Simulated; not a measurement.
Two states of EuBe2N2

```
N Be Eu
1.0
    -3.02540    3.11285    3.67017
     2.83229   -2.81651    3.27450
     3.07552    2.86663   -3.43061
N Be Eu
4 4 2
Direct
  0.33547 0.82672 0.16642
  0.83035 0.67267 0.49860
  0.66988 0.16462 0.83720
  0.17027 0.33774 0.49954
  0.86491 0.37017 0.25320
  0.37252 0.11416 0.48884
  0.11844 0.62198 0.74367
  0.62780 0.88135 0.49561
  0.23934 0.24688 0.99159
  0.75291 0.74552 0.99614
```

Level: PBE; 420 eV; 4×4×4 (shifted by 0.5, 0.5, 0.5 steps) mesh; fermi-dirac occupations (width 0.1 eV); the program, fixed geometry.

State A: Eu9 up, Eu10 up (collinear spin). State B: Eu9 up, Eu10 down (collinear spin).

**Question.** Compare the two self-consistent states.

**Answer.** State A is lower by 5.1 meV an atom at zero smearing. So small a gap isn't resolved on this mesh where a state is a metal.

```csv
state,free energy (meV/atom),largest moment in a small sphere (μB),net moment (μB/cell),gap on mesh (eV),pressure (GPa),largest force (eV/Å)
A,0.0,6.64,13.97,0.07 (under the smearing),-12.3,0.82
B,4.6,6.62,0.00,0.34,-12.2,0.82
```

Origin: a cell with some sites substituted, so it need not be a known compound. Caveats: semilocal functionals often miss the gap of such magnets; the k mesh is coarse if the cell is a metal; atoms or cell far from equilibrium; f shells without a U or exact exchange are poorly placed; the gap is not wide against the smearing.

Of two timed runs behind this (inputs of 10 atoms), the shorter took 28 s of wall time and the longer 75 s, on 2 threads (processor not recorded). The program was a development build.
